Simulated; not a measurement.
HgO:

```
CELL_PARAMETERS angstrom
3.38139 0.00000 0.00000
0.00000 3.38139 0.00000
0.00000 0.00000 3.38139
ATOMIC_POSITIONS crystal
Hg 0.50000 0.50000 0.50000
O 0.00000 0.00000 0.00000
```

The cell was built by a generator and needn't be a form met in nature.

| Item | Value |
| --- | --- |
| Program | unnamed code |
| Task | relaxation of cell and atoms |
| Functional | BLYP |
| Dispersion | D4 |
| Potentials or basis | built-in PAW |
| Cutoff | 420 eV (not typed: the program's choice for these potentials) |
| k mesh | 8 × 8 × 8 |
| Occupations | fermi-dirac, width 0.05 eV |
| Spin | no spin polarisation |

At the start: volume 19.33 Å³/atom.

Task: Where does the relaxation end?

Result: It ends after 8 steps and the volume is 13.85 Å³/atom (-28.3 %); space group Pm-3m (No. 221, to 0.05 Å).

Step by step:
```tsv
step	energy change (eV)	largest force (eV/Å)	volume (Å³)
1	0.0000	0.0000	38.66
2	-0.5138	0.0000	33.28
3	-0.7885	0.0000	28.42
4	-0.7950	0.0000	27.59
5	-0.7950	0.0000	27.82
6	-0.7850	0.0000	27.82
7	-0.7856	0.0000	27.70
8	-0.7852	0.0000	27.70
```

Final structure:
```xyz
2
Lattice="3.0258 0.0000 0.0000 0.0000 3.0258 0.0000 0.0000 0.0000 3.0258" Properties=species:S:1:pos:R:3 pbc="T T T"
Hg    1.5129    1.5129    1.5129
O     0.0000    0.0000    0.0000
```

Caveat: the volume moved by over 15 %; the plane-wave basis is chosen anew once the cell has moved, so the energies of steps on either side of that aren't comparable; the pressure holds a Pulay correction of +0.6 GPa for the finite cutoff; pairwise dispersion overbinds metals, which lowers pressure and volume; the PAW data sets come from PBE, with cores solved anew for the run's functional, which leaves a small shift of forces and pressure.

The BLYP+D4 cell relaxation behind this (2 atoms in its input) took 7 s (wall time) on 2 threads of Arm Neoverse V2, with a peak memory of 0.3 GiB. Command: `dft run input.yaml --threads 2 --pin off --max-ram 5632MiB --backend cpu --events-out ev --progress --plain --runs-dir out`. The host was shared, and the program was a development build.
